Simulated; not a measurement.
Level of theory: DFT PBE, scalar-relativistic, plane waves, PAW. Settings: cutoff 420 eV, Γ-centred meshes spaced at most about 0.3 Å⁻¹ (2π included), Gaussian smearing. No spin polarisation in the final relaxations.

Temperature and zero-point effects are left out.

Compare these two cells of Sc5AlN6, each relaxed at this level.

A.

```xyz
12
Lattice="3.1605 0.0000 0.0000 0.0000 3.1605 0.0000 0.0000 0.0000 13.2943" Properties=species:S:1:pos:R:3 pbc="T T T"
Sc    0.0000    0.0000    8.7579
Sc    0.0000    0.0000    4.5364
Sc    1.5802    1.5802    2.2680
Sc    0.0000    0.0000    0.0000
Sc    1.5802    1.5802   11.0263
Al    1.5802    1.5802    6.6472
N     0.0000    0.0000    6.6472
N     1.5802    1.5802    4.5745
N     0.0000    0.0000    2.2592
N     1.5802    1.5802    0.0000
N     0.0000    0.0000   11.0351
N     1.5802    1.5802    8.7198
```

B.

```xyz
12
Lattice="3.1471 0.0000 0.0000 -1.5736 2.7255 0.0000 0.0000 0.0000 15.3618" Properties=species:S:1:pos:R:3 pbc="T T T"
Sc    0.0000    1.8170   12.7423
Sc    1.5736    0.9085   10.1195
Sc    0.0000    1.8170    5.2423
Sc    1.5736    0.9085    2.6195
Sc    0.0000    0.0000    0.0000
Al    0.0000    0.0000    7.6809
N     0.0000    0.0000   11.4316
N     0.0000    1.8170    8.8127
N     1.5736    0.9085    6.5491
N     0.0000    0.0000    3.9302
N     0.0000    1.8170    1.3100
N     1.5736    0.9085   14.0518
```

Question: Which arrangement of the elements on these sites is preferred, and by what margin?

Answer: B is lower, by 22 meV/atom. The two share one framework of sites and differ in which element sits where. A has Sc and Al ordered on rock salt sites, space group P4/mmm (No. 123), 11.1 Å³/atom and a gap of 0.06 eV on its mesh; B has Sc and Al ordered on rock salt sites, space group P-3m1 (No. 164), 11.0 Å³/atom and a gap of 0.14 eV. Counting N atoms around Al and Sc (those within 1.25 times the shortest such distance or 1.15 times the sum of covalent radii, 1.27 where that leaves under three), A and B both have Sc 6, Al 6. Both come from invented guesses.

Kohn–Sham gaps at this level usually fall short of measured ones. With atoms moved at random, P-3m1 came back. Other cells relaxed within their symmetry can be saddle points.

Run times: of two of the runs behind this (PBE cell relaxation; inputs of 12 atoms), the shorter needed 4.3 min of wall time and the longer 6.5 min, on one thread of Intel Xeon at 2.5 GHz (Skylake/Cascade Lake). Launch command: `dft run input.yaml --threads 1 --pin off --max-ram 2560MiB --backend cpu --events-out ev --progress --plain --runs-dir out`. The hosts were shared, and the program was a development build.
